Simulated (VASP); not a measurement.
# InGaAs2 (Ima2) in VASP: notebook

The runs below take InGaAs2 through relaxation of cell and atoms, with LDA, PBEsol, PBE.

All numbers are computed with VASP 6.6.1; they aren't measurements. Logs are shortened: lines on timing, memory, paths and dates and some standing lists are left out, and cuts for length are marked.

### Step 1. The structure

Symmetry: Ima2, No. 46, orthorhombic system. Conventional cell: a = 8.287 Å, b = 8.287 Å, c = 11.720 Å, α = 90.00°, β = 90.00°, γ = 90.00°. Around In (site symmetry m) lie 4 As at 2.54 Å. In (site symmetry 2) has 4 As at 2.54 Å as nearest neighbours. Around Ga (site symmetry m) lie 4 As at 2.54 Å. Around Ga (site symmetry 2) lie 4 As at 2.54 Å. As (site symmetry 1) has 2 In at 2.54 Å and 2 Ga at 2.54 Å as nearest neighbours. As (site symmetry m) is surrounded by 3 In at 2.54 Å and 1 Ga at 2.54 Å. Around As (site symmetry m) lie 1 In at 2.54 Å and 3 Ga at 2.54 Å.

The cell comes from a database or a generator and needn't be the stable form of this composition.

### Step 2. Relaxation of cell and atoms, LDA

Contents of INCAR:

```
PREC     = Accurate       # precision mode
ENCUT    = 520            # plane-wave cutoff, eV
EDIFF    = 1E-6           # SCF threshold, eV
ISMEAR   = 0              # smearing method
SIGMA    = 0.03           # smearing width, eV
LREAL    = False          # projectors in reciprocal space
LASPH    = True           # aspherical terms in the spheres
NELM     = 60             # most SCF steps
ALGO     = Normal         # electronic algorithm
ISIF     = 3              # what is computed and relaxed
LWAVE    = False          # write WAVECAR
LCHARG   = False          # write CHGCAR
GGA      = CA             # functional
IBRION   = 2              # ionic algorithm
NSW      = 60             # ionic steps
EDIFFG   = -0.01          # ionic threshold
```

Contents of KPOINTS:

```
regular mesh
0
Gamma
  4 4 4
```

Contents of POSCAR:

```
InGaAs2
1.0
    0.0000000000      5.8600000000      5.8600000000
    5.8600000000      0.0000000000      5.8600000000
    5.8600000000      5.8600000000      0.0000000000
In Ga As
4 4 8
Direct
    0.0000000000      0.0000000000      0.0000000000
    0.0000000000      0.5000000000      0.0000000000
    0.0000000000      0.5000000000      0.5000000000
    0.5000000000      0.5000000000      0.5000000000
    0.0000000000      0.0000000000      0.5000000000
    0.5000000000      0.0000000000      0.0000000000
    0.5000000000      0.0000000000      0.5000000000
    0.5000000000      0.5000000000      0.0000000000
    0.1250000000      0.1250000000      0.1250000000
    0.1250000000      0.1250000000      0.6250000000
    0.1250000000      0.6250000000      0.1250000000
    0.1250000000      0.6250000000      0.6250000000
    0.6250000000      0.1250000000      0.1250000000
    0.6250000000      0.1250000000      0.6250000000
    0.6250000000      0.6250000000      0.1250000000
    0.6250000000      0.6250000000      0.6250000000
```

Potentials or basis: VASP PAW LDA potentials, release 64 (In_d, Ga_d, As).

Started as:

```bash
cat potpaw_LDA.64/In_d/POTCAR potpaw_LDA.64/Ga_d/POTCAR potpaw_LDA.64/As/POTCAR > POTCAR
mpirun -np 1 vasp_std > vasp.out
```

OUTCAR:

```text
PREC = Accurate
   ENCUT = 520
   EDIFF = 1E-6
   ISMEAR = 0
   LREAL = False
   LASPH = True
   NELM = 60
   ISIF = 3
   GGA = CA
   IBRION = 2
   NSW = 60
   EDIFFG = -0.01

 ion  position               nearest neighbor table
   1  0.000  0.000  0.000-   9 2.54  10 2.54  11 2.54  13 2.54
   2  0.000  0.500  0.000-   9 2.54  11 2.54  12 2.54  15 2.54
   3  0.000  0.500  0.500-  10 2.54  11 2.54  12 2.54  16 2.54
   4  0.500  0.500  0.500-  12 2.54  14 2.54  15 2.54  16 2.54
   5  0.000  0.000  0.500-   9 2.54  10 2.54  12 2.54  14 2.54
   6  0.500  0.000  0.000-   9 2.54  13 2.54  14 2.54  15 2.54
[... 8 lines left out ...]
  15  0.625  0.625  0.125-   2 2.54   4 2.54   6 2.54   8 2.54
  16  0.625  0.625  0.625-   3 2.54   4 2.54   7 2.54   8 2.54

  LATTYP: Found a face centered cubic cell.
 ALAT       =    11.7200000000

  Lattice vectors:

 A1 = (   0.0000000000,   5.8600000000,   5.8600000000)
 A2 = (   5.8600000000,   0.0000000000,   5.8600000000)
 A3 = (   5.8600000000,   5.8600000000,   0.0000000000)

Analysis of symmetry for initial positions (statically):
=====================================================================
 Subroutine PRICEL returns:
 Original cell was already a primitive cell.

 Routine SETGRP: Setting up the symmetry group for a
 face centered cubic supercell.

 Subroutine GETGRP returns: Found  4 space group operations
 (whereof  2 operations were pure point group operations)
 out of a pool of 48 trial point group operations.

The static configuration has the point symmetry C_1h.
 The point group associated with its full space group is C_2v.

Analysis of symmetry for dynamics (positions and initial velocities):
=====================================================================
 Subroutine PRICEL returns:
 Original cell was already a primitive cell.

 Routine SETGRP: Setting up the symmetry group for a
 face centered cubic supercell.

 Subroutine GETGRP returns: Found  4 space group operations
 (whereof  2 operations were pure point group operations)
 out of a pool of 48 trial point group operations.

The dynamic configuration has the point symmetry C_1h.
 The point group associated with its full space group is C_2v.

 Subroutine INISYM returns: Found  4 space group operations
 (whereof  2 operations are pure point group operations),
 and found     1 'primitive' translations

----------------------------------------------------------------------------------------

                                     Primitive cell

  volume of cell :     402.4601

  direct lattice vectors                    reciprocal lattice vectors
     0.000000000  5.860000000  5.860000000    -0.085324232  0.085324232  0.085324232
     5.860000000  0.000000000  5.860000000     0.085324232 -0.085324232  0.085324232
     5.860000000  5.860000000  0.000000000     0.085324232  0.085324232 -0.085324232

  length of vectors
     8.287291476  8.287291476  8.287291476     0.147785905  0.147785905  0.147785905

  position of ions in fractional coordinates (direct lattice)
     0.000000000  0.000000000  0.000000000
     0.000000000  0.500000000  0.000000000
     0.000000000  0.500000000  0.500000000
     0.500000000  0.500000000  0.500000000
     0.000000000  0.000000000  0.500000000
     0.500000000  0.000000000  0.000000000
[... 8 lines left out ...]
     0.625000000  0.625000000  0.125000000
     0.625000000  0.625000000  0.625000000

  ion indices of the primitive-cell ions
   primitive index   ion index
                 1           1
                 2           2
                 3           3
                 4           4
                 5           5
                 6           6
[... 8 lines left out ...]
                15          15
                16          16

----------------------------------------------------------------------------------------

 KPOINTS: regular mesh

Automatic generation of k-mesh.
 Grid dimensions read from file:
 generate k-points for:    4    4    4

 Generating k-lattice:

  Cartesian coordinates                     Fractional coordinates (reciprocal lattice)
    -0.021331058  0.021331058  0.021331058     0.250000000  0.000000000  0.000000000
     0.021331058 -0.021331058  0.021331058     0.000000000  0.250000000  0.000000000
     0.021331058  0.021331058 -0.021331058     0.000000000  0.000000000  0.250000000

  Length of vectors
     0.036946476  0.036946476  0.036946476

  Shift w.r.t. Gamma in fractional coordinates (k-lattice)
     0.000000000  0.000000000  0.000000000

 Subroutine IBZKPT returns following result:
 ===========================================

 Found     18 irreducible k-points:

 Following reciprocal coordinates:
            Coordinates               Weight
  0.000000  0.000000  0.000000      1.000000
  0.250000  0.000000  0.000000      4.000000
  0.000000  0.000000  0.250000      4.000000
  0.500000  0.000000  0.000000      2.000000
  0.000000  0.000000  0.500000      2.000000
  0.250000  0.250000  0.000000      2.000000
[... 10 lines left out ...]
 -0.250000  0.500000  0.250000      4.000000
  0.250000 -0.250000  0.500000      2.000000
   k-points           NKPTS =     18   k-points in BZ     NKDIM =     18   number of bands    NBANDS=     86
   number of dos      NEDOS =    301   number of ions     NIONS =     16
   total plane-waves  NPLWV = 262144
   dimension x,y,z NGX =    64 NGY =   64 NGZ =   64
   dimension x,y,z NGXF=   128 NGYF=  128 NGZF=  128
   ions per type =               4   4   8
   NGX,Y,Z   is equivalent  to a cutoff of  12.84, 12.84, 12.84 a.u.
   NGXF,Y,Z  is equivalent  to a cutoff of  25.68, 25.68, 25.68 a.u.
 SYSTEM =  unknown system
   PREC   = accura    normal or accurate (medium, high low for compatibility)
   ISTART =      0    job   : 0-new  1-cont  2-samecut
   ICHARG =      2    charge: 1-file 2-atom 10-const
   ISPIN  =      1    spin polarized calculation?
   LNONCOLLINEAR =      F non collinear calculations
   LSORBIT =      F    spin-orbit coupling
   LASPH  =      T    aspherical Exc in radial PAW
   ENCUT  =  520.0 eV  38.22 Ry    6.18 a.u.  15.41 15.41 15.41*2*pi/ulx,y,z
   NELM   =     60;   NELMIN=  2; NELMDL= -5     # of ELM steps
   EDIFF  = 0.1E-05   stopping-criterion for ELM
   LREAL  =      F    real-space projection
   EDIFFG = -.1E-01   stopping-criterion for IOM
   NSW    =     60    number of steps for IOM
   IBRION =      2    ionic relax: 0-MD 1-quasi-New 2-CG
   NFREE  =      1    steps in history (QN), initial steepest desc. (CG)
   ISIF   =      3    stress and relaxation
   ISYM   =      2    0-nonsym 1-usesym 2-fastsym
   POTIM  = 0.5000    time-step for ionic-motion
   TEBEG  =    0.0;   TEEND  =   0.0 temperature during run
   PSTRESS=    0.0 pullay stress
   NELECT =     144.0000    total number of electrons
   NUPDOWN=      -1.0000    fix difference up-down
   EMIN   =  10.00;   EMAX   =-10.00  energy-range for DOS
   EFERMI =   0.00;   METHOD = LEGACY
   ISMEAR =     0;   SIGMA  =   0.03  broadening in eV -4-tet -1-fermi 0-gaus
   EFERMI_NEDOS =   21; number of points for ismear=-14 and -15
   IALGO  =     38    algorithm
   IMIX   =      4    mixing-type and parameters
     AMIX     =   0.40;   BMIX     =  1.00
     AMIX_MAG =   1.60;   BMIX_MAG =  1.00
  volume/ion in A,a.u.               =      25.15       169.75
  Fermi-wavevector in a.u.,A,eV,Ry     =   1.162219  2.196276 18.378117  1.350753
  Thomas-Fermi vector in A             =   2.298783
   LORBIT       =      0    0 simple, 1 ext, 2 COOP (PROOUT), +10 PAW based schemes
   GGA     = CA    functional components
   LHFCALC =     F    Hartree Fock is set to
   AEXX    =    0.0000 exact exchange contribution
   IVDW    =     0    specifies the selected vdW correction
   LEPSILON=     F    determine dielectric tensor
   LRPA    =     F    only Hartree local field effects (RPA)
 conjugate gradient relaxation of ions
 non-spin polarized calculation
 Gauss-broadening in eV      SIGMA  =   0.03
  energy-cutoff  :      520.00
  volume of cell :      402.46
 maximum number of plane-waves:     10882
 NGX is ok and might be reduce to    64
   NGX = 31   NGY = 31   NGZ = 31

--------------------------------------- Ionic step        1  -------------------------------------------

 number of electron     144.0000012 magnetization

 Free energy of the ion-electron system (eV)
  ---------------------------------------------------
  ext. energy  EPLUGINS =         0.00000000
  ---------------------------------------------------
  free energy    TOTEN  =       -73.70022792 eV

  energy without entropy =      -73.69950758  energy(sigma->0) =      -73.69986775

 E-fermi :   4.1142     XC(G=0):  -9.6350

 val. band max:        4.1068438708   @ k =   0.0000   0.0000   0.0000
 cond. band min:       4.5062129195   @ k =   0.0000   0.0000   0.0000
 fundamental gap:      0.3993690487
 Fermi energy:         4.1141760519

 k-point     1 :       0.0000    0.0000    0.0000
  band No.  band energies     occupation
      1     -10.8310      2.00000
      2     -10.8267      2.00000
      3     -10.8216      2.00000
      4     -10.8051      2.00000
      5     -10.7983      2.00000
      6     -10.7897      2.00000
[... 1555 lines left out ...]
     83       7.4815      0.00000
     84       7.4815      0.00000
 [bands above 84 left out]

------------------------ aborting loop because EDIFF is reached ----------------------------------------

  FORCE on cell =-STRESS in cart. coord.  units (eV):
  Direction    XX          YY          ZZ          XY          YZ          ZX
  --------------------------------------------------------------------------------------
  -------------------------------------------------------------------------------------
  Total       -1.0256465     -1.0256465     -0.9567337      0.0361948      0.0000000      0.0000000
  in kB       -4.0830569     -4.0830569     -3.8087180      0.1440898      0.0000000      0.0000000
  external PRESSURE =      -3.9916106 kB  Pullay stress =       0.0000000 kB
[... 385 lines left out ...]
  energy  without entropy=      -74.2499877120  energy(sigma->0) =      -74.25020115

--------------------------------------- Ionic step        9  -------------------------------------------

 number of electron     143.9999964 magnetization

 Free energy of the ion-electron system (eV)
  ---------------------------------------------------
  ext. energy  EPLUGINS =         0.00000000
  ---------------------------------------------------
  free energy    TOTEN  =       -74.25051608 eV

  energy without entropy =      -74.25008356  energy(sigma->0) =      -74.25029982

 E-fermi :   4.2980     XC(G=0):  -9.7147

 val. band max:        4.2845251807   @ k =   0.0000   0.0000   0.0000
 cond. band min:       4.3114418697   @ k =   0.0000   0.0000   0.0000
 fundamental gap:      0.0269166891
 Fermi energy:         4.2979836983

 k-point     1 :       0.0000    0.0000    0.0000
  band No.  band energies     occupation
      1     -10.7993      2.00000
      2     -10.7983      2.00000
      3     -10.7957      2.00000
      4     -10.7847      2.00000
      5     -10.7637      2.00000
      6     -10.7511      2.00000
[... 1555 lines left out ...]
     83       7.7917      0.00000
     84       7.7917      0.00000
 [bands above 84 left out]

------------------------ aborting loop because EDIFF is reached ----------------------------------------

  FORCE on cell =-STRESS in cart. coord.  units (eV):
  Direction    XX          YY          ZZ          XY          YZ          ZX
  --------------------------------------------------------------------------------------
  -------------------------------------------------------------------------------------
  Total        0.0193506      0.0193506     -0.0150575     -0.0383079      0.0000000      0.0000000
  in kB        0.0783979      0.0783979     -0.0610049     -0.1552024      0.0000000      0.0000000
  external PRESSURE =       0.0319303 kB  Pullay stress =       0.0000000 kB
[... 31 lines left out ...]
  FREE ENERGIE OF THE ION-ELECTRON SYSTEM (eV)
  ---------------------------------------------------
  free  energy   TOTEN  =       -74.2505160836 eV

  energy  without entropy=      -74.2500835599  energy(sigma->0) =      -74.25029982

 reached required accuracy - stopping structural energy minimisation
```

It took 59 min on 1 thread of AMD EPYC 9R45 (Zen 5), shared host; peak memory 0.73 GiB.

Results:

| Property | Result |
| --- | --- |
| Free energy | -74.2505 eV |
| Relaxed volume | 24.72 Å³/atom |
| Relaxed cell | a = 8.236 Å, b = 8.236 Å, c = 8.241 Å, α = 59.98°, β = 59.98°, γ = 60.11° |
| Space group after relaxing (to 0.05 Å) | Ima2 (No. 46) |
| Energy gained by relaxing | 34.4 meV/atom |
| Ionic steps | 9 |
| Pressure after relaxing | 0.0 GPa |
| Largest force after relaxing | 0.008 eV/Å |
| Band gap on the k mesh | 0.03 eV, direct |

Forces in eV/Å, atoms in the order of the input:
```
In   0.001 -0.001  0.001
In   0.000  0.000  0.004
In   0.000  0.000  0.004
In  -0.001  0.001  0.001
Ga  -0.003  0.003  0.001
Ga   0.000  0.000  0.000
Ga   0.000  0.000  0.000
Ga   0.003 -0.003  0.001
As  -0.002 -0.001  0.000
As   0.001  0.002  0.000
As  -0.005  0.005 -0.003
As   0.005 -0.005 -0.003
As  -0.001  0.001 -0.002
As   0.001 -0.001 -0.002
As   0.002  0.001  0.000
As  -0.001 -0.002  0.000
```

Step by step:
| step | energy change (eV) | largest force (eV/Å) | pressure (GPa) | volume (Å³) |
| --- | --- | --- | --- | --- |
| 1 | 0.0000 | 1.3090 | -0.40 | 402.46 |
| 2 | -0.4308 | 0.6124 | -0.29 | 398.82 |
| 3 | -0.5401 | 0.2438 | -0.01 | 395.76 |
| 4 | -0.5403 | 0.2369 | -0.03 | 395.90 |
| 5 | -0.5490 | 0.0641 | 0.01 | 395.48 |
| 6 | -0.5495 | 0.0548 | 0.02 | 395.34 |
| 7 | -0.5502 | 0.0213 | -0.02 | 395.57 |
| 8 | -0.5502 | 0.0210 | -0.01 | 395.57 |
| 9 | -0.5503 | 0.0081 | 0.00 | 395.46 |

Final structure:
```
In Ga As
1.0
    -0.00279    5.83039    5.81668
     5.83039   -0.00279    5.81668
     5.82761    5.82761    0.00000
In Ga As
4 4 8
Cartesian
  5.8314 11.6514 5.8170
  2.9124 5.8290 8.7158
  5.8262 8.7428 8.7158
  5.8210 5.8342 5.8170
  2.9132 8.7420 5.8185
  5.8290 2.9124 8.7245
  8.7428 5.8262 8.7245
  8.7392 8.7436 5.8185
  1.4565 1.5727 1.4534
  4.2549 4.3711 1.4534
  4.3112 1.5164 4.4252
  7.3468 4.3084 4.4252
  1.5100 4.3176 4.3090
  4.3148 7.3404 4.3090
  4.3711 4.2549 7.2701
  7.4004 7.2841 7.2701
```

Caveat: spin-orbit coupling is left out, which moves the levels of the heavy elements.

(Part 1 of 2 ends here.)
